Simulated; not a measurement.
An ordered 4-atom cell of BeSnSb2 on the zincblende lattice (R3m) was relaxed with 5 functionals in a plane-wave code, cell and atoms free, the symmetry of the start kept (meshes: PBE 6×6×6, r2SCAN 6×6×6, PBEsol 6×6×6, LDA 6×6×6, HSE06 4×4×4). The cell comes from a prototype generator: it can be a known phase or a hypothetical one. Spin polarisation is off.

The LDA result:
```xyz
4
Lattice="2.1108 1.2187 6.9767 -2.1108 1.2187 6.9767 0.0000 -2.4374 6.9767" Properties=species:S:1:pos:R:3 pbc="T T T"
Be    2.1108    1.2187    7.1406
Sn    0.0000    0.0000   10.3031
Sb    0.0000    0.0000    7.5308
Sb    0.0000    0.0000   18.6299
```

Space group R3m (No. 160), trigonal; conventional cell a = 4.222 Å, c = 20.930 Å, 26.92 Å³ an atom. Around Be lie 4 Sb at 2.46–2.47 Å; around Sn lie 4 Sb at 2.77–2.79 Å; around Sb lie 3 Be at 2.47 Å and 1 Sn at 2.77 Å; around Sb lie 1 Be at 2.46 Å and 3 Sn at 2.79 Å.

Q: How does the cell change with r2SCAN?

A: a = 4.290 Å, c = 21.324 Å; the volume differs by +5.2 % from LDA's. Be is surrounded by 4 Sb at 2.51–2.53 Å; Sn is surrounded by 4 Sb at 2.80–2.82 Å; Sb is surrounded by 3 Be at 2.51 Å and 1 Sn at 2.80 Å (further sites aren't listed).

Q: What lattice does PBEsol give?

A: a = 4.259 Å, c = 21.125 Å; the volume differs by +2.7 % from LDA's. Be is surrounded by 4 Sb at 2.49 Å; Sn is surrounded by 4 Sb at 2.80–2.81 Å; Sb is surrounded by 3 Be at 2.49 Å and 1 Sn at 2.80 Å (further sites aren't listed).

Q: Held at the r2SCAN cell, what mean stress do LDA and PBE find, and does its sign point to their own minimum?

A: Yes. LDA -2.37 GPa, and its relaxed volume is -5.0 % from r2SCAN's; PBE +1.06 GPa, and its relaxed volume is +1.8 % from r2SCAN's. Compression counts positive, so a positive stress asks for a larger cell.

The cell is metallic with PBE, r2SCAN, PBEsol, LDA, and these meshes limit the relaxed cells of a metal. A gap that a hybrid shows on its coarser mesh alone may close between the points.

No spin-orbit coupling is included; it can move band edges with weight on the heavy atoms by tenths of an eV.

Wall times with 4 atoms in the input: LDA single point, 13 s; PBE band structure, 16 s; LDA relaxation, 26 s; PBEsol relaxation, 26 s; PBE relaxation, 34 s; r2SCAN relaxation, 81 s; HSE06 relaxation, 6.4 min. They ran on 2 threads of Arm Neoverse V1. Launch command: `dft run input.yaml --threads 2 --pin off --max-ram 2211MiB --backend cpu --events-out ev --progress --plain --runs-dir out`. The times give a sense of scale, and aren't a controlled comparison. The hosts were shared with other jobs. The program was a development build.
